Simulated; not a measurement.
# Trial structure types under relaxation

Theory: DFT PBEsol, scalar-relativistic, plane waves, PAW. All cells share a 420 eV cutoff and Γ-centred k meshes spaced at most 0.3 Å⁻¹ (0.19 for metals, 2π included).

Each formula is placed on the named type at a guessed volume, then cell and atoms relax at zero pressure without lowering the symmetry. Keeping the type says nothing about stability against other structures or lower symmetry. Neighbours of an atom are counted within 25 % of the shortest distance of their pair. The atoms listed around a site end at a clear gap in distance instead, so their number can differ.

Problem. Does Ga keep the dhcp type (P6_3/mmc, No. 194)?

Solution. Yes: a = 2.905 Å, c = 9.722 Å. Around Ga on Wyckoff site a (2 atoms of the primitive cell) lie 12 Ga at 2.90–2.95 Å; around Ga on Wyckoff site d (2 atoms of the primitive cell) lie 12 Ga at 2.90–2.95 Å.

Problem. Does Zn keep the trigonal selenium type (P3_121, No. 152)?

Solution. No, it ends in R-3m (No. 166) with a = 4.198 Å, c = 2.835 Å. Zn has 6 Zn at 2.60 Å, 2 Zn at 2.83 Å and 6 Zn at 3.07 Å.

Problem. Does Ga keep the trigonal selenium type (P3_121, No. 152)?

Solution. No, it ends in R-3m (No. 166) with a = 4.117 Å, c = 3.816 Å. Ga has 6 Ga at 2.70 Å.

Problem. Does Ga keep the lonsdaleite type (P6_3/mmc, No. 194)?

Solution. No, it ends in P6/mmm (No. 191) with a = 4.357 Å, c = 2.703 Å. Ga is coordinated by 3 Ga at 2.52 Å and 2 Ga at 2.70 Å.

Cost: 4 timed runs behind this (PBEsol cell relaxation) needed 47 s to 2.6 min of wall time each, on one thread (processor not recorded). The program was a development build.
